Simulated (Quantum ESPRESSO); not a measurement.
CuO:

```
CELL_PARAMETERS angstrom
3.17550 0.00000 0.00000
0.00000 3.17550 0.00000
0.00000 0.00000 4.64953
ATOMIC_POSITIONS crystal
Cu 0.99804 0.00095 0.99545
Cu 0.49965 0.50733 0.00178
O 0.50550 0.99608 0.26765
O 0.99782 0.50034 0.72497
```

The cell was built by a generator and needn't be a form met in nature.

The cell isn't the ideal one: atoms moved at random, drawn with an rms of 0.05 Å.

A run of Quantum ESPRESSO 7.5 on this cell left the log below. Logs are shortened: lines on timing, memory, paths and dates and some standing lists are left out, and cuts for length are marked.

```text
This program is part of the open-source Quantum ESPRESSO suite
     for quantum simulation of materials; please cite
         "P. Giannozzi et al., J. Phys.:Condens. Matter 21 395502 (2009);
         "P. Giannozzi et al., J. Phys.:Condens. Matter 29 465901 (2017);
         "P. Giannozzi et al., J. Chem. Phys. 152 154105 (2020);
     in publications or presentations arising from this work. More details at

     file Cu.paw.z_11.ld1.psl.v1.0.0-low.upf: wavefunction(s)  4S 3D renormalized
     file O.pbe-n-kjpaw_psl.0.1.UPF: wavefunction(s)  2P renormalized

     G-vector sticks info
     --------------------
     sticks:   dense  smooth     PW     G-vecs:    dense   smooth      PW
     Sum        1265     633    193                49339    17385    2983

     Using Slab Decomposition

     bravais-lattice index     =            0
     lattice parameter (alat)  =       6.0008  a.u.
     unit-cell volume          =     316.3944 (a.u.)^3
     number of atoms/cell      =            4
     number of atomic types    =            2
     number of electrons       =        34.00
     number of Kohn-Sham states=           25
     kinetic-energy cutoff     =      55.0000  Ry
     charge density cutoff     =     440.0000  Ry
     scf convergence threshold =      8.0E-10
     mixing beta               =       0.5000
     number of iterations used =            8  plain     mixing
     Exchange-correlation= SLA  PW   PBX  PBC
                           (   1   4   3   4   0   0   0)

     celldm(1)=   6.000817  celldm(2)=   0.000000  celldm(3)=   0.000000
     celldm(4)=   0.000000  celldm(5)=   0.000000  celldm(6)=   0.000000

     crystal axes: (cart. coord. in units of alat)
               a(1) = (   1.000000   0.000000   0.000000 )
               a(2) = (   0.000000   1.000000   0.000000 )
               a(3) = (   0.000000   0.000000   1.464191 )

     reciprocal axes: (cart. coord. in units 2 pi/alat)
               b(1) = (  1.000000  0.000000  0.000000 )
               b(2) = (  0.000000  1.000000  0.000000 )
               b(3) = (  0.000000  0.000000  0.682971 )

     PseudoPot. # 1 for Cu read from file:
     Cu.paw.z_11.ld1.psl.v1.0.0-low.upf
     Pseudo is Projector augmented-wave + core cor, Zval = 11.0
     Generated using &quot;atomic&quot; code by A. Dal Corso  v.6.3MaX
     Shape of augmentation charge: PSQ
     Using radial grid of 1199 points,  6 beta functions with:
                l(1) =   0
                l(2) =   0
                l(3) =   1
                l(4) =   1
                l(5) =   2
                l(6) =   2
     Q(r) pseudized with 0 coefficients

     PseudoPot. # 2 for O  read from file:
     O.pbe-n-kjpaw_psl.0.1.UPF
     Pseudo is Projector augmented-wave + core cor, Zval =  6.0
     Generated using "atomic" code by A. Dal Corso  v.5.0.99 svn rev. 10869
     Shape of augmentation charge: BESSEL
     Using radial grid of 1095 points,  4 beta functions with:
                l(1) =   0
                l(2) =   0
                l(3) =   1
                l(4) =   1
     Q(r) pseudized with 0 coefficients

     atomic species   valence    mass     pseudopotential
     Cu               11.00    63.54600     Cu( 1.00)
     O                 6.00    15.99900     O ( 1.00)

     No symmetry found

   Cartesian axes

     site n.     atom                  positions (alat units)
         1        Cu     tau(   1) = (  -0.0019590   0.0009470  -0.0066665  )
         2        Cu     tau(   2) = (   0.4996480   0.5073270   0.0026136  )
         3        O      tau(   3) = (   0.5054960  -0.0039170   0.3918907  )
         4        O      tau(   4) = (  -0.0021780   0.5003410   1.0614960  )

     number of k points=   196  Fermi-Dirac smearing, width (Ry)=  0.0037

     Number of k-points >= 100: set verbosity='high' to print them.

     Dense  grid:    49339 G-vectors     FFT dimensions: (  45,  45,  60)

     Smooth grid:    17385 G-vectors     FFT dimensions: (  30,  30,  45)

     Initial potential from superposition of free atoms

     starting charge      33.9995, renormalised to      34.0000
     Starting wfcs are   26 randomized atomic wfcs

     Self-consistent Calculation

     iteration #  1     ecut=    55.00 Ry     beta= 0.50
     Davidson diagonalization with overlap
     ethr =  1.00E-02,  avg # of iterations =  5.3

     total energy              =    -508.21489529 Ry
     estimated scf accuracy    <       1.60068803 Ry

     iteration #  2     ecut=    55.00 Ry     beta= 0.50
     Davidson diagonalization with overlap
     ethr =  4.71E-03,  avg # of iterations =  2.0
[... 64 lines left out ...]
     total energy              =    -509.13955973 Ry
     estimated scf accuracy    <          8.2E-09 Ry

     iteration # 12     ecut=    55.00 Ry     beta= 0.50
     Davidson diagonalization with overlap
     ethr =  2.42E-11,  avg # of iterations =  3.4

     End of self-consistent calculation

     Number of k-points >= 100: set verbosity='high' to print the bands.

     the Fermi energy is     6.6410 ev

!    total energy              =    -509.13955973 Ry
     total all-electron energy =     -6920.592877 Ry
     estimated scf accuracy    <          3.3E-10 Ry
     smearing contrib. (-TS)   =      -0.00428099 Ry
     internal energy E=F+TS    =    -509.13527874 Ry

     The total energy is F=E-TS. E is the sum of the following terms:
     one-electron contribution =    -150.64337297 Ry
     hartree contribution      =     112.52117295 Ry
     xc contribution           =    -103.94080486 Ry
     ewald contribution        =    -168.28542719 Ry
     one-center paw contrib.   =    -198.78684668 Ry

     convergence has been achieved in  12 iterations

     Forces acting on atoms (cartesian axes, Ry/au):

     atom    1 type  1   force =     0.00409370    0.00761699   -0.00987256
     atom    2 type  1   force =    -0.00201376   -0.01303378    0.00316162
     atom    3 type  2   force =    -0.00239887    0.00436164   -0.03926180
     atom    4 type  2   force =     0.00031894    0.00105516    0.04597274

     Total force =     0.063539     Total SCF correction =     0.000044

     Computing stress (Cartesian axis) and pressure

          total   stress  (Ry/bohr**3)                   (kbar)     P=      151.96
   0.00191275   0.00000199  -0.00001754          281.37        0.29       -2.58
   0.00000199   0.00189397   0.00002254            0.29      278.61        3.32
  -0.00001754   0.00002254  -0.00070766           -2.58        3.32     -104.10

=------------------------------------------------------------------------------=
   JOB DONE.
=------------------------------------------------------------------------------=
```

What input gives this log?

Single point with PBE, no spin polarisation. The files as run (others can give the same):

pw.in
```
&CONTROL
  calculation = 'scf'
  prefix = 'pwscf'
  outdir = './tmp'
  pseudo_dir = './pseudo'
  tprnfor = .true.
  tstress = .true.
  disk_io = 'nowf'
/
&SYSTEM
  ibrav = 0
  nat = 4
  ntyp = 2
  ecutwfc = 55
  ecutrho = 440
  nbnd = 25
  occupations = 'smearing'
  smearing = 'fd'
  degauss = 0.00367493
/
&ELECTRONS
  conv_thr = 8d-10
  electron_maxstep = 120
  mixing_beta = 0.5
/
ATOMIC_SPECIES
Cu    63.5460 Cu.paw.z_11.ld1.psl.v1.0.0-low.upf
O     15.9990 O.pbe-n-kjpaw_psl.0.1.UPF
CELL_PARAMETERS angstrom
   3.1754955000    0.0000000000    0.0000000000
   0.0000000000    3.1754955000    0.0000000000
   0.0000000000    0.0000000000    4.6495318700
ATOMIC_POSITIONS crystal
Cu    -0.0019590000    0.0009470000   -0.0045530000
Cu     0.4996480000    0.5073270000    0.0017850000
O      0.5054960000   -0.0039170000    0.2676500000
O     -0.0021780000    0.5003410000    0.7249710000
K_POINTS automatic
8 8 6 0 0 0
```

Potentials or basis: SSSP 1.3 efficiency PBE.
The run is started by
```console
$ OMP_NUM_THREADS=1 pw.x -in pw.in > pw.out
```

Caveat: the run has no spin polarisation.

Cost: the PBE single point behind this (4 atoms in its input) took 2.7 min (wall time) on one thread of Arm Neoverse V2. The host was shared with other jobs.
